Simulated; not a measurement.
Computed with DFT PBE, scalar-relativistic, plane waves, PAW. Settings: cutoff 420 eV, Γ-centred meshes spaced at most about 0.3 Å⁻¹, and about 0.25 Å⁻¹ or finer for metals (2π included), Gaussian smearing. No spin polarisation.

Each guess is relaxed in cell and atoms at zero pressure, on a coarse mesh first where it starts far from rest and then on a converged one. The steps can't lower the symmetry of the start, but it can rise. Energies are static (0 K, no zero-point motion).

Two unrelaxed guesses for Be2ZnSe3:

A.

```
CELL_PARAMETERS angstrom
3.73962 0.00000 0.00000
0.00000 3.73962 0.00000
0.00000 0.00000 8.23873
ATOMIC_POSITIONS crystal
Be 0.00000 0.50000 0.73150
Be 0.50000 0.00000 0.26850
Zn 0.00000 0.00000 0.00000
Se 0.00000 0.50000 0.38350
Se 0.50000 0.00000 0.61650
Se 0.50000 0.50000 0.00000
```

B.

```
CELL_PARAMETERS angstrom
6.04658 0.00000 0.00000
-3.02329 5.23649 0.00000
0.00000 0.00000 3.39628
ATOMIC_POSITIONS crystal
Be 0.33333 0.66667 0.00000
Be 0.66667 0.33333 0.00000
Zn 0.00000 0.00000 0.00000
Se 0.50000 0.00000 0.50000
Se 0.50000 0.50000 0.50000
Se 0.00000 0.50000 0.50000
```

**Question.** Where do they end, and which end is lower?

**Answer.** A ends lower, by 0.46 eV/atom. A: P-4m2 at 19.2 Å³/atom → P-4m2 at 24.0 Å³/atom; B: P6/mmm at 17.9 Å³/atom → P6/mmm at 19.7 Å³/atom. Counting Se atoms around Be and Zn (those within 1.25 times the shortest such distance or 1.15 times the sum of covalent radii; a plus sign parts nearer from farther groups; the shortest distance is added where it is long for a bond), the end of A has Be 1+4, Zn 4 and the end of B has Be 6, Zn 12 from 3.8 Å. End of A. Conventional cell: a = 3.470 Å, c = 11.954 Å. Be is surrounded by 1 Se at 2.20 Å and 4 Se at 2.52 Å; around Zn lie 4 Se at 2.45 Å; Se on a site of symmetry 2mm is surrounded by 1 Be at 2.20 Å and 4 Be at 2.52 Å; 1 more site not described. End of B. Conventional cell: a = 6.953 Å, c = 2.826 Å. Be is surrounded by 6 Se at 2.45 Å and 2 Be at 2.83 Å; Zn has 2 Zn at 2.83 Å; Se is surrounded by 4 Be at 2.45 Å and 2 Se at 2.83 Å.

Ends held by symmetry can be saddle points. Neither end is the lowest form computed: that has space group P1 (No. 1) and lies 0.31 eV/atom below the better end. No dispersion correction is applied, so the spacing and binding between layers, chains or molecules are poorly described (P-4m2), and this can change margins and order among such cells. Some candidate types were left out of the draw beforehand, so a known form may be missing.
